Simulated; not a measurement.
Computed with DFT PBE, scalar-relativistic, plane waves, PAW. All cells share a 420 eV cutoff and Γ-centred k meshes spaced at most about 0.3 Å⁻¹ (about 0.25 or finer for metals, 2π included). No spin polarisation.

Temperature and zero-point effects are left out.

**Question.** Order these relaxed structures of Al₅Ga by energy, lowest first, with the energy over the lowest of them.
A.

```xyz
6
Lattice="2.5347 -4.2652 0.0000 2.5347 4.2652 0.0000 -1.7065 0.0000 4.6480" Properties=species:S:1:pos:R:3 pbc="T T T"
Al   -0.8533    0.0000    2.3240
Al    1.6815   -1.4334    2.3240
Al    1.6815    1.4334    2.3240
Al    2.5347    2.8460    0.0000
Al    2.5347   -2.8460    0.0000
Ga    2.5347    0.0000    0.0000
```

B.

```xyz
6
Lattice="2.8810 0.0000 0.0000 -1.4405 2.4951 0.0000 0.0000 0.0000 14.0079" Properties=species:S:1:pos:R:3 pbc="T T T"
Al    1.4405    0.8317   11.6409
Al    0.0000    1.6634    9.3292
Al    0.0000    1.6634    2.3670
Al    1.4405    0.8317    4.6786
Al    0.0000    0.0000    7.0039
Ga    0.0000    0.0000    0.0000
```

C.

```xyz
6
Lattice="4.9407 0.0000 0.0000 -2.4703 4.2787 0.0000 0.0000 0.0000 4.8119" Properties=species:S:1:pos:R:3 pbc="T T T"
Al   -0.8307    1.4389    2.4060
Al    1.6615    0.0000    2.4060
Al    0.0000    2.8525    0.0000
Al    2.4703    1.4262    0.0000
Al    1.6396    2.8398    2.4060
Ga    0.0000    0.0000    0.0000
```

**Answer.** B (0 meV/atom), A (14 meV/atom), C (38 meV/atom). Forms: B P-3m1; A C2/m; C P-62m. Counting all near atoms (those within 1.25 times the shortest distance at each site): B has Al 12, Ga 12; A has Al 12, Ga 12; C has Al 12, Ga 12. All come from invented guesses.

For metals, differences of a few meV/atom aren't resolved. Cells relaxed within their symmetry can be saddle points. Some types were kept out of the candidates beforehand, so the set may lack a known form.
